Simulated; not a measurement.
Method: DFT PBE, scalar-relativistic, plane waves, PAW. All cells share a 420 eV cutoff and Γ-centred k meshes spaced at most about 0.3 Å⁻¹ (about 0.25 or finer for metals, 2π included). No spin polarisation.

All energies are static (0 K, no zero-point motion).

Question: Order these relaxed structures of Si₂Sb₃ by energy, lowest first, with the energy over the lowest of them.
A. Space group P2/m (No. 10), monoclinic, a = 6.378 Å, b = 2.953 Å, c = 6.494 Å, β = 90.9°. Si has 1 Si at 2.49 Å, 3 Sb at 2.79–2.88 Å and 2 Si at 2.95 Å; around Sb on a site of symmetry m lie 2 Si at 2.79–2.88 Å and 4 Sb at 2.95–3.20 Å; Sb on a site of symmetry 2/m has 2 Si at 2.85 Å and 4 Sb at 2.95–3.09 Å.
B. Space group R-3m (No. 166), trigonal, a = 4.048 Å, c = 25.379 Å. Around Si lie 6 Sb at 2.75–2.87 Å; Sb on a site of symmetry -3m has 6 Si at 2.87 Å; Sb on a site of symmetry 3m has 3 Si at 2.75 Å and 3 Sb at 3.23 Å.
C. Space group P-3m1 (No. 164), trigonal, a = 4.982 Å, c = 5.848 Å. Around Si lie 5 Sb at 2.89–2.95 Å and 3 Sb at 3.17 Å; Sb on a site of symmetry -3m has 6 Si at 3.17 Å and 6 Sb at 3.28 Å; around Sb on a site of symmetry 3m lie 5 Si at 2.89–2.95 Å and 3 Sb at 3.28 Å.

Answer: B (0 meV/atom), A (71 meV/atom), C (175 meV/atom). Forms: B tetradymite type, R-3m; A P2/m; C P-3m1. Counting Sb atoms around Si (those within 1.25 times the shortest such distance or 1.15 times the sum of covalent radii): B has Si 6; A has Si 3; C has Si 8. A holds Si–Si pairs (shortest 2.49 Å) and Sb–Sb chains (shortest 2.95 Å) (bonds between like non-metal atoms; other contacts aren't counted). All come from invented guesses. Shaken at random and relaxed again, A came back. Even the lowest of the cells shown lies +0.24 eV/atom against the elements.

These runs have no spin–orbit coupling, which can matter for Sb. Cells without such a test can be saddle points. Some candidate types were left out of the draw beforehand, so a known form may be missing.
